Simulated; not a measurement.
# PbS2 (fluorite structure)

The computed numbers are results of PBE, scalar-relativistic (no spin polarisation) in a plane-wave PAW code at 420 eV, 10×10×10 k-mesh, Gaussian smearing of 0.05 eV; PAW files: the program's generated set soft_2.

```yaml
crystal:
  lattice:
    - [0.00000, 3.39102, 3.39102]
    - [3.39102, 0.00000, 3.39102]
    - [3.39102, 3.39102, 0.00000]
  atoms:
    - { symbol: Pb, position: [0.00000, 0.00000, 0.00000] }
    - { symbol: S, position: [0.25000, 0.25000, 0.25000] }
    - { symbol: S, position: [0.75000, 0.75000, 0.75000] }
```

The structure was built from a prototype; whether the compound forms in it isn't claimed.

The run above is the reference. The same cell was run again with other input settings; several of them aren't fit for production, so the rows show the settings' effect and aren't properties of the material.

```tsv
keys changed	outcome	ΔE (meV/atom)	P (GPa)	gap on the mesh (eV)	cell moment (μB)	largest force component (eV/Å)	SCF iterations	rough core-seconds	new warnings
none (reference)	converged	0.0	0.0	metal	–	0.000	–	–	–
basis.ecutwfc: 420 → "500 eV"	converged	-0.3	0.0	metal	–	0.000	6	2.8	–
basis.xc_grid: 4; scf.n_extra_bands: 2	converged	0.0	0.0	metal	–	0.000	6	2.6	–
scf.mixing.preconditioner: "none"	converged	0.0	0.0	metal	–	0.000	7	3	–
```

These changes also left energy (to 0.1 meV/atom), pressure, gap, moment and forces as in the reference: basis.xc_grid: 3 | scf.initial_density.chi_scale: 0.1 | scf.mixing.preconditioner: "kerker".

ΔE is the energy with the smearing extrapolated to zero. It is left out where the change alters the Hamiltonian or the spin treatment. The varied runs start from atomic densities (corrected by the program's trained start where that serves), with the default search for lower states unless a row changes it.

(1) What happens with these changes: scf.convergence.dr2_threshold: 1e-09; basis.ecutwfc: 420 → "450 eV"?

(2) What happens with these changes: scf.initial_density.chi_scale: 0.3; scf.algorithm: "density_mixing"; scf.occupations.width: 0.05 → null; scf.occupations.method: "gaussian" → "tetrahedron_uncorrected"?

Answers:

(1) outcome converged, ΔE (meV/atom) -0.2, P (GPa) 0.0, gap on the mesh (eV) metal, largest force component (eV/Å) 0.000, SCF iterations 7, rough core-seconds 3, new warnings stress scf threshold loose.

(2) outcome converged, ΔE (meV/atom) 8.7, P (GPa) 0.2, gap on the mesh (eV) metal, largest force component (eV/Å) 0.000, SCF iterations 8, rough core-seconds 2.7, new warnings band table not solved further.

Changing scf.mixing.preconditioner only steers the path to self-consistency, so the energy stays within 0.5 meV/atom.

Changing scf.initial_density.chi_scale only steers the path to self-consistency, so the energy stays within 0.5 meV/atom.

Of the reference: No spin–orbit coupling, a notable omission for heavy elements. A displaced or strained copy of the relaxed cell lay 0.6 meV/atom lower, so on this mesh the structure isn't a minimum; in a metal a finer mesh can change so small a difference.

Hardware used for the timed runs behind this: 2 threads of Intel Xeon Platinum 8488C (Sapphire Rapids). The hosts were shared with other jobs. The program was a development build.
